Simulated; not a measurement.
Calculated As-75 nuclear quadrupole resonance for As2O3

Cell: a COD entry, its atoms then relaxed with PBE in this cell.

```cif
data_As2O3
_symmetry_space_group_name_H-M 'Fd-3m:1'
_symmetry_Int_Tables_number 227
_cell_length_a 11.0734
_cell_length_b 11.0734
_cell_length_c 11.0734
_cell_angle_alpha 90.000
_cell_angle_beta 90.000
_cell_angle_gamma 90.000
loop_
_atom_site_label
_atom_site_type_symbol
_atom_site_symmetry_multiplicity
_atom_site_Wyckoff_symbol
_atom_site_fract_x
_atom_site_fract_y
_atom_site_fract_z
As As 32 e 0.3956 0.3956 0.8956
O O 48 f 0.5723 0.7500 0.2500
```

One atom of each set is listed; the run and its k-mesh use a cell of 20 atoms with edges of 7.83, 7.83, 7.83 Å.

Method: Kohn–Sham DFT, PBEsol, plane waves and PAW, scalar-relativistic, 420 eV cutoff, Γ-centred 3×3×3 k-points, Fermi–Dirac smearing 0.02 eV.

As-75: I = 3/2, Q = 311.0 mb (year-2017 value). Static lattice, zero field.

Question: Predict the zero-field As-75 lines of each site.

Answer: For I = 3/2 there is one line, ν = (|C_Q|/2)(1 + η²/3)^½.

```
site  atoms  V_zz (10²¹ V/m²)  C_Q (MHz)     η  line frequencies (MHz)
  As      8             -25.3       -190  0.00                    95.2
```

An axis of threefold or higher order runs through As, so V_zz lies along it and η is zero.

The largest force is 0.4 eV/Å, so the atoms aren't at the calculated equilibrium and relaxing them would move these values.

Cost: the run behind this (20 atoms in its input) took 14 s of wall time on one thread of Intel Xeon Platinum 8375C (Ice Lake). The command was `dft run input.yaml --threads 1 --pin off --max-ram 2560MiB --backend cpu --events-out ev --progress --plain --runs-dir out`. The host was shared, so the time is rough. The program was a development build.
